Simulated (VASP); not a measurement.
# GaN (Imm2) in VASP: notebook

One crystal, GaN, is run at these levels: LDA, PBE; tasks: band structure.

Program: VASP 6.6.1. These are calculated values, not measurements. Logs are shortened: lines on timing, memory, paths and dates and some standing lists are left out, and cuts for length are marked.

### 1 The structure

Symmetry: Imm2, No. 44, orthorhombic system. Conventional cell: a = 2.511 Å, b = 3.626 Å, c = 5.129 Å, α = 90.00°, β = 90.00°, γ = 90.00°. Ga (site symmetry mm2) has 4 N at 1.98 to 2.09 Å as nearest neighbours. N (site symmetry mm2) has 4 Ga at 1.98 to 2.09 Å as nearest neighbours.

Measurements of this composition are mostly on another form, of space group No. 186.

### 2 Band structure, LDA

File INCAR:

```
ALGO     = Fast           # electronic algorithm
EDIFF    = 1E-6           # SCF threshold, eV
ENCUT    = 220            # plane-wave cutoff, eV
GGA      = CA             # functional
ISIF     = 2              # what is computed and relaxed
ISMEAR   = 0              # smearing method
LASPH    = True           # aspherical terms in the spheres
LCHARG   = False          # write CHGCAR
LREAL    = False          # projectors in reciprocal space
LWAVE    = False          # write WAVECAR
NBANDS   = 26             # bands
NELM     = 100            # most SCF steps
PREC     = Accurate       # precision mode
SIGMA    = 0.02           # smearing width, eV
```

File KPOINTS:

```
k-points
0
Gamma
  4 3 5
```

File POSCAR:

```
GaN                                     
1.0
    3.6264619407      0.0000000000      0.0000000000
    0.0000000000      5.1285916600      0.0000000000
    0.0000000000      0.0000000000      2.5114305080
  Ga              N             
     2     2
Direct
     0.0000000000000000    0.9760533288561180    0.0000000000000000
     0.5000000000000000    0.4760533288561180    0.5000000000000000
     0.0000000000000000    0.2739466711438820    0.5000000000000000
     0.5000000000000000    0.7739466711438820    1.0000000000000000
```

File KPOINTS_OPT:

```
path GXSYGZURTZ,YT,UX,SR
15
line-mode
reciprocal
 0.0000000000  0.0000000000  0.0000000000  G
 0.0000000000  0.0000000000  0.5000000000  X

 0.0000000000  0.0000000000  0.5000000000  X
 0.5000000000  0.0000000000  0.5000000000  S

 0.5000000000  0.0000000000  0.5000000000  S
 0.5000000000  0.0000000000  0.0000000000  Y

 0.5000000000  0.0000000000  0.0000000000  Y
 0.0000000000  0.0000000000  0.0000000000  G

 0.0000000000  0.0000000000  0.0000000000  G
 0.0000000000  0.5000000000  0.0000000000  Z

 0.0000000000  0.5000000000  0.0000000000  Z
 0.0000000000  0.5000000000  0.5000000000  U

 0.0000000000  0.5000000000  0.5000000000  U
 0.5000000000  0.5000000000  0.5000000000  R

 0.5000000000  0.5000000000  0.5000000000  R
 0.5000000000  0.5000000000  0.0000000000  T

 0.5000000000  0.5000000000  0.0000000000  T
 0.0000000000  0.5000000000  0.0000000000  Z

 0.5000000000  0.0000000000  0.0000000000  Y
 0.5000000000  0.5000000000  0.0000000000  T

 0.0000000000  0.5000000000  0.5000000000  U
 0.0000000000  0.0000000000  0.5000000000  X

 0.5000000000  0.0000000000  0.5000000000  S
 0.5000000000  0.5000000000  0.5000000000  R
```

Potentials or basis: VASP PAW LDA potentials, release 64 (Ga_d, N).

Command:

```console
$ cat potpaw_LDA.64/Ga_d/POTCAR potpaw_LDA.64/N/POTCAR > POTCAR
$ mpirun -np 1 vasp_std > vasp.out
```

OUTCAR:

```text
EDIFF = 1E-6
   ENCUT = 220
   GGA = CA
   ISIF = 2
   ISMEAR = 0
   LASPH = True
   LREAL = False
   NELM = 100
   PREC = Accurate

 ion  position               nearest neighbor table
   1  0.000  0.976  0.000-   3 1.98   3 1.98   4 2.09   4 2.09
   2  0.500  0.476  0.500-   4 1.98   4 1.98   3 2.09   3 2.09
   3  0.000  0.274  0.500-   1 1.98   1 1.98   2 2.09   2 2.09
   4  0.500  0.774  0.000-   2 1.98   2 1.98   1 2.09   1 2.09

  LATTYP: Found a simple orthorhombic cell.
 ALAT       =     2.5114305080
 B/A-ratio  =     1.4439825944
 C/A-ratio  =     2.0420997689

  Lattice vectors:

 A1 = (   0.0000000000,   0.0000000000,   2.5114305080)
 A2 = (   3.6264619407,   0.0000000000,   0.0000000000)
 A3 = (   0.0000000000,   5.1285916600,   0.0000000000)

Analysis of symmetry for initial positions (statically):
=====================================================================
 Subroutine PRICEL returns following result:

  LATTYP: Found a body centered orthorhombic cell.
 ALAT       =     2.5114305080
 B/A-ratio  =     1.4439825944
 C/A-ratio  =     2.0420997689

  Lattice vectors:

 A1 = (  -1.8132309704,  -2.5642958300,  -1.2557152540)
 A2 = (   1.8132309704,  -2.5642958300,   1.2557152540)
 A3 = (  -1.8132309704,   2.5642958300,   1.2557152540)

   2 primitive cells build up your supercell.

 Routine SETGRP: Setting up the symmetry group for a
 simple orthorhombic supercell.

 Subroutine GETGRP returns: Found  4 space group operations
 (whereof  4 operations were pure point group operations)
 out of a pool of  8 trial point group operations.

The static configuration has the point symmetry C_2v.

Analysis of symmetry for dynamics (positions and initial velocities):
=====================================================================
 Subroutine PRICEL returns following result:

  LATTYP: Found a body centered orthorhombic cell.
 ALAT       =     2.5114305080
 B/A-ratio  =     1.4439825944
 C/A-ratio  =     2.0420997689

  Lattice vectors:

 A1 = (  -1.8132309704,  -2.5642958300,  -1.2557152540)
 A2 = (   1.8132309704,  -2.5642958300,   1.2557152540)
 A3 = (  -1.8132309704,   2.5642958300,   1.2557152540)

   2 primitive cells build up your supercell.

 Routine SETGRP: Setting up the symmetry group for a
[... 95 lines left out ...]
   LSORBIT =      F    spin-orbit coupling
   LASPH  =      T    aspherical Exc in radial PAW
   ENCUT  =  220.0 eV  16.17 Ry    4.02 a.u.   4.39  6.20  3.04*2*pi/ulx,y,z
   NELM   =    100;   NELMIN=  2; NELMDL= -5     # of ELM steps
   EDIFF  = 0.1E-05   stopping-criterion for ELM
   LREAL  =      F    real-space projection
   EDIFFG = 0.1E-04   stopping-criterion for IOM
   NSW    =      0    number of steps for IOM
   IBRION =     -1    ionic relax: 0-MD 1-quasi-New 2-CG
   NFREE  =      0    steps in history (QN), initial steepest desc. (CG)
   ISIF   =      2    stress and relaxation
   ISYM   =      2    0-nonsym 1-usesym 2-fastsym
   POTIM  = 0.5000    time-step for ionic-motion
   TEBEG  =    0.0;   TEEND  =   0.0 temperature during run
   PSTRESS=    0.0 pullay stress
   NELECT =      36.0000    total number of electrons
   NUPDOWN=      -1.0000    fix difference up-down
   EMIN   =  10.00;   EMAX   =-10.00  energy-range for DOS
   EFERMI =   0.00;   METHOD = LEGACY
   ISMEAR =     0;   SIGMA  =   0.02  broadening in eV -4-tet -1-fermi 0-gaus
   EFERMI_NEDOS =   21; number of points for ismear=-14 and -15
   IALGO  =     68    algorithm
   IMIX   =      4    mixing-type and parameters
     AMIX     =   0.40;   BMIX     =  1.00
     AMIX_MAG =   1.60;   BMIX_MAG =  1.00
  volume/ion in A,a.u.               =      11.68        78.80
  Fermi-wavevector in a.u.,A,eV,Ry     =   1.500980  2.836441 30.653116  2.252940
  Thomas-Fermi vector in A             =   2.612410
   LORBIT       =      0    0 simple, 1 ext, 2 COOP (PROOUT), +10 PAW based schemes
   GGA     = CA    functional components
   LHFCALC =     F    Hartree Fock is set to
   AEXX    =    0.0000 exact exchange contribution
   IVDW    =     0    specifies the selected vdW correction
   LEPSILON=     F    determine dielectric tensor
   LRPA    =     F    only Hartree local field effects (RPA)
 non-spin polarized calculation
 RMM-DIIS sequential band-by-band and
 Gauss-broadening in eV      SIGMA  =   0.02
  energy-cutoff  :      220.00
  volume of cell :       46.71
 maximum number of plane-waves:       354
 NGX is ok and might be reduce to    18
   NGX =  9   NGY = 13   NGZ =  7

 number of electron      36.0000003 magnetization

 Free energy of the ion-electron system (eV)
  ---------------------------------------------------
  ext. energy  EPLUGINS =         0.00000000
  ---------------------------------------------------
  free energy    TOTEN  =       -23.81453812 eV

  energy without entropy =      -23.81391892  energy(sigma->0) =      -23.81422852

 E-fermi :   7.1536     XC(G=0): -12.1128

 val. band max:        7.0429897784   @ k =   0.0000   0.3333   0.2000
 cond. band min:       7.1633490400   @ k =   0.2500   0.3333   0.0000
 fundamental gap:      0.1203592616
 Fermi energy:         7.1535674051

 k-point     1 :       0.0000    0.0000    0.0000
  band No.  band energies     occupation
      1     -11.2931      2.00000
      2     -10.5104      2.00000
      3      -9.5280      2.00000
      4      -9.3920      2.00000
      5      -9.1714      2.00000
      6      -9.0075      2.00000
[... 511 lines left out ...]
     25      16.3393      0.00000
     26      16.3416      0.00000

------------------------ aborting loop because EDIFF is reached ----------------------------------------

  FORCE on cell =-STRESS in cart. coord.  units (eV):
  Direction    XX          YY          ZZ          XY          YZ          ZX
  --------------------------------------------------------------------------------------
  -------------------------------------------------------------------------------------
  Total      -31.4833127    -29.8985209    -11.6684334      0.0000000      0.0000000      0.0000000
  in kB    -1079.9125637  -1025.5524473   -400.2402138      0.0000000      0.0000000      0.0000000
  external PRESSURE =    -835.2350749 kB  Pullay stress =       0.0000000 kB

 VOLUME and BASIS-vectors are now :
 -----------------------------------------------------------------------------
  energy-cutoff  :      220.00
  volume of cell :       46.71
      direct lattice vectors                 reciprocal lattice vectors
     3.626461941  0.000000000  0.000000000     0.275750860  0.000000000  0.000000000
     0.000000000  5.128591660  0.000000000     0.000000000  0.194985303  0.000000000
     0.000000000  0.000000000  2.511430508     0.000000000  0.000000000  0.398179443

 POSITION                                       TOTAL-FORCE (eV/Angst)
 -----------------------------------------------------------------------------------
      0.00000      5.00578      0.00000         0.000000     -0.174252      0.000000
      1.81323      2.44148      1.25572        -0.000000     -0.174252      0.000000
      0.00000      1.40496      1.25572         0.000000      0.174252     -0.000000
      1.81323      3.96926      0.00000         0.000000      0.174252     -0.000000
 -----------------------------------------------------------------------------------
    total drift:                                0.000000      0.006423      0.000008

  FREE ENERGIE OF THE ION-ELECTRON SYSTEM (eV)
  ---------------------------------------------------
  free  energy   TOTEN  =       -23.8145381241 eV

  energy  without entropy=      -23.8139189221  energy(sigma->0) =      -23.81422852
```

stdout:

```text
POSCAR found type information on POSCAR GaN
 POSCAR found :  2 types and       4 ions
 scaLAPACK will be used
 LDA part: xc-table for (Slater(with rela. corr.)+CA(PZ))
 , standard interpolation
 POSCAR, INCAR and KPOINTS ok, starting setup
 FFT: planning ... GRIDC
 FFT: planning ... GRID_SOFT
 FFT: planning ... GRID
 WAVECAR not read
 entering main loop
 Start KPOINTS_OPT (optional k-point list driver)
k-point batch [1-18\180]
k-point batch [19-36\180]
k-point batch [37-54\180]
k-point batch [55-72\180]
k-point batch [73-90\180]
k-point batch [91-108\180]
k-point batch [109-126\180]
k-point batch [127-144\180]
k-point batch [145-162\180]
k-point batch [163-180\180]
```

It took 28 s on 1 thread of Intel Xeon Platinum 8488C (Sapphire Rapids), shared host; peak memory 0.13 GiB.

The run converged, but a check on its numbers failed (symmetry, net force, bounds or a known fault of this set-up), so they aren't taken as properties of the crystal.

Caveat: the k mesh is coarse (spacing up to 0.50 Å⁻¹), so the values aren't converged; the cutoff lies under the usual one of these potentials, so the numbers hold a large basis-set error; the pressure on the cell as given is tens of GPa.

### 3 Band structure, LDA

This run uses another cell than the first one, of 14.07 Å³/atom, 1.205 times its volume.

File INCAR:

```
SYSTEM = GaN
PREC     = Accurate       ! precision mode
ENCUT    = 520            ! plane-wave cutoff, eV
EDIFF    = 1E-6           ! SCF threshold, eV
ISMEAR   = 0              ! smearing method
SIGMA    = 0.02           ! smearing width, eV
LREAL    = .FALSE.        ! projectors in reciprocal space
LASPH    = .TRUE.         ! aspherical terms in the spheres
NELM     = 100            ! most SCF steps
ALGO     = Fast           ! electronic algorithm
ISIF     = 2              ! what is computed and relaxed
LWAVE    = .FALSE.        ! write WAVECAR
LCHARG   = .FALSE.        ! write CHGCAR
GGA      = CA             ! functional
NBANDS   = 26             ! bands
```

File KPOINTS:

```
Automatic mesh
0
G
  8 6 11
  0 0 0
```

File POSCAR:

```
GaN                                     
1.0
    3.6264619407      0.0000000000      0.0000000000
    0.0000000000      5.1285916600      0.0000000000
    0.0000000000      0.0000000000      3.0269642546
  Ga              N             
     2     2
Direct
     0.0000000000000000    0.0012017250796439    0.0000000000000000
     0.5000000000000000    0.5012017250796440    0.5000000000000000
     0.0000000000000000    0.2487982749203560    0.5000000000000000
     0.5000000000000000    0.7487982749203561    0.0000000000000000
```

Edit KPOINTS_OPT of step 2 so:

```diff
@@ -1,3 +1,3 @@
 path GXSYGZURTZ,YT,UX,SR
-15
+20
 line-mode
```

Potentials or basis: VASP PAW LDA potentials, release 64 (Ga_d, N).

Command:

```console
$ cat potpaw_LDA.64/Ga_d/POTCAR potpaw_LDA.64/N/POTCAR > POTCAR
$ mpirun -np 1 vasp_std > vasp.out
```

Run time: 2.4 min. Hardware: 1 thread of Intel Xeon Platinum 8559C (Emerald Rapids), shared host; peak memory 0.34 GiB.

It converged, with:

| Item | Value |
| --- | --- |
| Free energy | -25.8893 eV |
| Pressure | -23.6 GPa |
| Largest force | 0.004 eV/Å |
| Band gap along the path | none (metal or under the smearing width) |

Forces on the atoms (eV/Å):
```
Ga   0.000 -0.004  0.000
Ga   0.000 -0.004  0.000
N    0.000  0.004  0.000
N    0.000  0.004  0.000
```

Stress tensor (GPa, compression positive):
```
-36.91   0.00   0.00
  0.00 -34.03   0.00
  0.00   0.00   0.00
```

Levels at the corners of the path, in eV from the Fermi level:
| point | band 14 | band 15 | band 16 | band 17 | band 18 | band 19 | band 20 | band 21 | band 22 | band 23 |
| --- | --- | --- | --- | --- | --- | --- | --- | --- | --- | --- |
| Γ | -3.05 | -1.28 | -0.99 | -0.68 | -0.51 | 0.01 | 2.21 | 6.29 | 6.49 | 9.09 |
| X | -5.44 | -3.32 | -3.32 | -1.23 | -1.23 | 3.70 | 3.70 | 5.85 | 5.85 | 7.58 |
| X | -5.44 | -3.32 | -3.32 | -1.23 | -1.23 | 3.70 | 3.70 | 5.85 | 5.85 | 7.58 |
| S | -5.69 | -2.79 | -2.79 | -2.64 | -2.64 | 2.58 | 2.58 | 4.29 | 4.29 | 9.35 |
| S | -5.69 | -2.79 | -2.79 | -2.64 | -2.64 | 2.58 | 2.58 | 4.29 | 4.29 | 9.35 |
| Y | -5.33 | -3.66 | -3.66 | -0.51 | -0.51 | 4.37 | 4.37 | 6.59 | 6.59 | 7.66 |
| Y | -5.33 | -3.66 | -3.66 | -0.51 | -0.51 | 4.37 | 4.37 | 6.59 | 6.59 | 7.66 |
| Γ | -3.05 | -1.28 | -0.99 | -0.68 | -0.51 | 0.01 | 2.21 | 6.29 | 6.49 | 9.09 |
| Γ | -3.05 | -1.28 | -0.99 | -0.68 | -0.51 | 0.01 | 2.21 | 6.29 | 6.49 | 9.09 |
| Z | -4.42 | -2.05 | -2.05 | -0.67 | -0.67 | 2.53 | 2.53 | 6.28 | 6.28 | 8.56 |
| Z | -4.42 | -2.05 | -2.05 | -0.67 | -0.67 | 2.53 | 2.53 | 6.28 | 6.28 | 8.56 |
| U | -6.32 | -1.87 | -1.87 | -1.20 | -1.20 | 2.18 | 2.18 | 6.80 | 6.80 | 7.83 |
| U | -6.32 | -1.87 | -1.87 | -1.20 | -1.20 | 2.18 | 2.18 | 6.80 | 6.80 | 7.83 |
| R | -5.46 | -3.30 | -3.30 | -3.23 | -3.23 | 4.86 | 4.86 | 5.29 | 5.29 | 7.02 |
| R | -5.46 | -3.30 | -3.30 | -3.23 | -3.23 | 4.86 | 4.86 | 5.29 | 5.29 | 7.02 |
| T | -6.56 | -1.42 | -1.42 | -0.49 | -0.49 | 2.51 | 2.51 | 6.52 | 6.52 | 8.97 |
| T | -6.56 | -1.42 | -1.42 | -0.49 | -0.49 | 2.51 | 2.51 | 6.52 | 6.52 | 8.97 |
| Z | -4.42 | -2.05 | -2.05 | -0.67 | -0.67 | 2.53 | 2.53 | 6.28 | 6.28 | 8.56 |
| Y | -5.33 | -3.66 | -3.66 | -0.51 | -0.51 | 4.37 | 4.37 | 6.59 | 6.59 | 7.66 |
| T | -6.56 | -1.42 | -1.42 | -0.49 | -0.49 | 2.51 | 2.51 | 6.52 | 6.52 | 8.97 |
| U | -6.32 | -1.87 | -1.87 | -1.20 | -1.20 | 2.18 | 2.18 | 6.80 | 6.80 | 7.83 |
| X | -5.44 | -3.32 | -3.32 | -1.23 | -1.23 | 3.70 | 3.70 | 5.85 | 5.85 | 7.58 |
| S | -5.69 | -2.79 | -2.79 | -2.64 | -2.64 | 2.58 | 2.58 | 4.29 | 4.29 | 9.35 |
| R | -5.46 | -3.30 | -3.30 | -3.23 | -3.23 | 4.86 | 4.86 | 5.29 | 5.29 | 7.02 |

Caveat: so large a pressure means that the cell lies far from this level's equilibrium, or that cutoff or potentials fall short.

### 4 Band structure, PBE

This run uses another cell than the first one, of 18.36 Å³/atom, 1.572 times its volume.

File INCAR:

```
ALGO = Normal
EDIFF = 1E-6
ENCUT = 520
GGA = PE
ISIF = 2
ISMEAR = 0
LASPH = True
LCHARG = False
LREAL = False
LWAVE = False
NELM = 80
PREC = Accurate
SIGMA = 0.02
```

File KPOINTS:

```
k-points
0
Gamma
  8 5 13
```

File POSCAR:

```
GaN                                     
1.0
    4.0659927560      0.0000000000      0.0000000000
    0.0000000000      5.7501821000      0.0000000000
    0.0000000000      0.0000000000      3.1409775487
  Ga              N             
     2     2
Direct
     0.0000000000000000    0.0356727763125398    0.0000000000000000
     0.5000000000000000    0.5356727763125397    0.5000000000000000
     0.0000000000000000    0.2143272236874602    0.5000000000000000
     0.5000000000000000    0.7143272236874603    0.0000000000000000
```

Edit KPOINTS_OPT of step 3 so:

```diff
@@ -1,3 +1,3 @@
 path GXSYGZURTZ,YT,UX,SR
-20
+10
 line-mode
```

Potentials or basis: VASP PAW PBE potentials, release 64 (Ga_d, N).

Command:

```console
$ cat potpaw_PBE.64/Ga_d/POTCAR potpaw_PBE.64/N/POTCAR > POTCAR
$ mpirun -np 1 vasp_std > vasp.out
```

Wall time 3.1 min (1 thread of Intel Xeon Platinum 8488C (Sapphire Rapids), shared host); peak memory 0.35 GiB.

Results (log left out):

```
Free energy             : -20.5736 eV
Pressure                : -10.7 GPa
Largest force           : 0.005 eV/Å
Band gap along the path : none (metal or under the smearing width)
```

Forces on the atoms (eV/Å):
```
Ga   0.000 -0.005  0.000
Ga   0.000 -0.005  0.000
N    0.000  0.005  0.000
N    0.000  0.005  0.000
```

Stress tensor (GPa, compression positive):
```
-14.46   0.00   0.00
  0.00 -19.78   0.00
  0.00   0.00   2.20
```

Levels at the corners of the path, in eV from the Fermi level:
| point | band 16 | band 17 | band 18 | band 19 | band 20 | band 21 |
| --- | --- | --- | --- | --- | --- | --- |
| Γ | -1.17 | -0.65 | -0.39 | -0.12 | 3.39 | 4.94 |
| X | -2.11 | -0.19 | -0.19 | 2.72 | 2.72 | 6.29 |
| X | -2.11 | -0.19 | -0.19 | 2.72 | 2.72 | 6.29 |
| S | -1.75 | -1.15 | -1.15 | 3.03 | 3.03 | 3.25 |
| S | -1.75 | -1.15 | -1.15 | 3.03 | 3.03 | 3.25 |
| Y | -2.42 | -0.87 | -0.87 | 3.12 | 3.12 | 5.66 |
| Y | -2.42 | -0.87 | -0.87 | 3.12 | 3.12 | 5.66 |
| Γ | -1.17 | -0.65 | -0.39 | -0.12 | 3.39 | 4.94 |
| Γ | -1.17 | -0.65 | -0.39 | -0.12 | 3.39 | 4.94 |
| Z | -1.26 | -0.92 | -0.92 | 2.42 | 2.42 | 5.91 |
| Z | -1.26 | -0.92 | -0.92 | 2.42 | 2.42 | 5.91 |
| U | -1.64 | -0.17 | -0.17 | 2.00 | 2.00 | 6.32 |
| U | -1.64 | -0.17 | -0.17 | 2.00 | 2.00 | 6.32 |
| R | -1.96 | -1.41 | -1.41 | 3.43 | 3.43 | 4.44 |
| R | -1.96 | -1.41 | -1.41 | 3.43 | 3.43 | 4.44 |
| T | -0.87 | -0.72 | -0.72 | 1.69 | 1.69 | 5.81 |
| T | -0.87 | -0.72 | -0.72 | 1.69 | 1.69 | 5.81 |
| Z | -1.26 | -0.92 | -0.92 | 2.42 | 2.42 | 5.91 |
| Y | -2.42 | -0.87 | -0.87 | 3.12 | 3.12 | 5.66 |
| T | -0.87 | -0.72 | -0.72 | 1.69 | 1.69 | 5.81 |
| U | -1.64 | -0.17 | -0.17 | 2.00 | 2.00 | 6.32 |
| X | -2.11 | -0.19 | -0.19 | 2.72 | 2.72 | 6.29 |
| S | -1.75 | -1.15 | -1.15 | 3.03 | 3.03 | 3.25 |
| R | -1.96 | -1.41 | -1.41 | 3.43 | 3.43 | 4.44 |

(Continued in part 2 of 2.)
